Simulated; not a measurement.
A strain series on CsCl (rocksalt): uniaxial along x, other directions held

Rocksalt CsCl, relaxed with r2SCAN, then strained (uniaxial along x, other directions held; changes of length per length, axes as in the cell below) with the atoms relaxed again within the symmetry that is left. The symmetry is Fm-3m (No. 225, cubic); a = 7.005 Å in the conventional setting, 42.96 Å³ an atom. Around Cs lie 6 Cl at 3.50 Å; around Cl lie 6 Cs at 3.50 Å. These are computed values for a spin-unpolarised cell that may be hypothetical; none is a measurement.

```xyz
2
Lattice="0.0000 3.5023 3.5023 3.5023 0.0000 3.5023 3.5023 3.5023 0.0000" Properties=species:S:1:pos:R:3 pbc="T T T"
Cs    0.0000    0.0000    0.0000
Cl    3.5023    3.5023    3.5023
```

Gaps are the least over each mesh (PBE 6×6×6, r2SCAN 6×6×6, HSE06 4×4×4 when unstrained) and the special points, which keep their unstrained names; stress is the change from the unstrained cell, compression positive.

```
strain (%)  gap, PBE (eV)  gap, r2SCAN (eV)  gap, HSE06 (eV)  edges, HSE06  stress along the strain, r2SCAN (GPa)  energy rise, r2SCAN (meV/atom)
      -5.7          4.896             5.440            6.128         X → Γ                                  +2.95                            19.8
       0.0          4.925             5.486            6.170         X → Γ                                   0.00                             0.0
     +2.42          4.837             5.397            6.076         X → Γ                                  -0.68                             2.3
     +3.14          4.811             5.371            6.049         X → Γ                                  -0.84                             3.7
```

Q: Estimate the row for a strain of +2.0 %.

A:
```
strain (%)  gap, PBE (eV)  gap, r2SCAN (eV)  gap, HSE06 (eV)  edges, HSE06  stress along the strain, r2SCAN (GPa)  energy rise, r2SCAN (meV/atom)
      +2.0          4.852             5.412            6.092         X → Γ                                  -0.58                             1.6
```

Between zero and the nearest strains the slope of the HSE06 gap against strain is +0.007 eV per percent for negative and -0.039 for positive strain; it falls either way, as happens when edge states split or other valleys take over.

The runs are scalar-relativistic, without spin-orbit coupling.

The meshes of the hybrids are coarse, so their gaps aren't converged to the digits shown.

Wall time of the runs with 2 atoms in the input: PBE single point (5 runs), 0.52 to 1.1 s each; r2SCAN single point (5 runs), 1.3 to 3.4 s each; HSE06 single point (5 runs), 14 to 24 s each. They ran on 2 to 4 threads of Arm Neoverse V2 (where recorded). Launch command of the longest: `dft run input.yaml --threads 4 --pin off --max-ram 3686MiB --backend cpu --events-out ev --progress --plain --runs-dir out`. Each time covers all that its run computed. Some hosts were shared, and the program was a development build.
